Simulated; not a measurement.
What a trial cell of Sb3As2 relaxes into

Level of theory: DFT PBE, scalar-relativistic, plane waves, PAW. Cutoff 420 eV, Γ-centred k mesh, Gaussian smearing, no spin polarisation in the final step.

A relaxed cell is given with its space group left out.

```
Sb As
1.0
     6.78582    0.00000    0.00000
     0.00000    6.78582    0.00000
     0.00000    0.00000    6.78582
Sb As
6 4
Direct
  0.00000 0.50000 0.50000
  0.00000 0.50000 0.00000
  0.50000 0.00000 0.50000
  0.00000 0.00000 0.50000
  0.50000 0.00000 0.00000
  0.50000 0.50000 0.00000
  0.25000 0.25000 0.25000
  0.25000 0.75000 0.75000
  0.75000 0.75000 0.25000
  0.75000 0.25000 0.75000
```

Energies over the elements count from the elements' standard structures at the same level, with no empirical corrections.

(1) What space group does it have?

(2) What is its formation energy per atom?

(3) Is it a metal?

## Answers

(1) Pn-3m (No. 224). Conventional cell: a = 6.786 Å. Around Sb lie 4 As at 2.94 Å and 4 Sb at 3.39 Å; As is coordinated by 6 Sb at 2.94 Å.

(2) 0.35 eV/atom.

(3) Yes, bands cross the Fermi level on the 6×6×6 mesh.

The final run used a 6×6×6 mesh on its 10-atom cell and 0.10 eV smearing. The k mesh leaves about 4 meV/atom of noise in metals. Spin–orbit coupling is left out. The cell came from a trial start, so Sb3As2 may not exist in this structure.

Cost: 3 runs of about 3.1 core-minutes in all, on Arm Neoverse V2 (shared hosts).